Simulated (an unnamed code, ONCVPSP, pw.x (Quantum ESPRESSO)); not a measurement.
**Equation-of-state test of one ONCV potential (Mg (Z = 12))**

ONCVPSP 4.0.1.1 (patched build) input, shortened (lines: element, Z, core and valence counts, functional; n l f; lmax; l rc ep ncon nbas qcut; lloc lpopt rc5 dvloc0; l nproj debl; icmod fcfact rcfact), PBEsol, scalar-relativistic:

```
  Mg 12.00    3    1  -116133      upf
    1    0    2.00
    2    0    2.00
    2    1    6.00
    3    0    2.00
    2
    0    1.95    0.00    4    9    3.80
    1    2.65    0.33    4    8    3.30
    2    1.95    0.46    4    8    4.90
    0    5    1.95    0.00
    0    0    3.80
    1    2    1.70
    2    3    1.00
    0    0.00    0.00
```

In the p channel the program set the typed energies aside and used 0.050, 1.750 Ha.

Atomic tests: cutoffs needed: 3.9 Ha and 5.3 Ha (the cutoffs (Ha) at which the residual kinetic energy of the hardest occupied pseudo-wave falls to 1 and 0.1 mHa per electron) The cutoffs count occupied waves only; projector 3 of the d channel, the hardest unoccupied one, needs 15 Ha at the loose tolerance.; ghost test: no bound ghost flagged; no localised positive-energy state flagged; configuration tests: 1 of 4 tests not solved or not reliable.

Crystal test: bcc Mg in pw.x 7.5, no spin, 13³ k-points, Fermi–Dirac smearing 0.01 Ry, cutoffs 35/140 Ry. The reference is all-electron LAPW (unnamed code) with the same functional, mesh and smearing; V0 and B0 come from Birch–Murnaghan fits to the pressures at five volumes. Errors are pseudo minus all-electron; Δ is the rms difference of the E(V) curves that follow from these fits, minima aligned, over ±6 % about the mean V0. Mesh and smearing are coarse, so the numbers serve the comparison and aren't converged zero-temperature values; the lattice is a test structure that the element need not adopt.

```csv
V (Å³/atom),P all-electron (GPa),P pseudo (GPa)
21.324,2.25,2.54
21.885,1.14,1.44
22.446,0.16,0.47
23.007,-0.70,-0.39
23.568,-1.46,-1.16
```

All-electron: a0 = 3.559 Å (V0 = 22.55 Å³/atom), B0 = 36.1 GPa.

Pseudopotential: mean pressure error (GPa): +0.30; a0 (Å): 3.570; a0 error (%): +0.29; B0 error (%): -3.7; Δ (meV/atom): 1.5. Atomic configuration tests: 1 of 4 tests not solved or not reliable.

Problem. At the middle volume, how do free energy and pressure move when the wave cutoff is lowered (ecutrho kept at four times it)?

Solution.

```csv
cutoff (Ry),shift of F (meV/atom),shift of P (GPa)
16,+1.4,-0.01
21,+0.3,-0.00
28,+0.1,+0.00
```

The run at the middle volume (84 k-points, 5 iterations) took about 6.7 s on one core of a shared host (Neoverse-N1, 64 threads, 124 GiB, load 56).
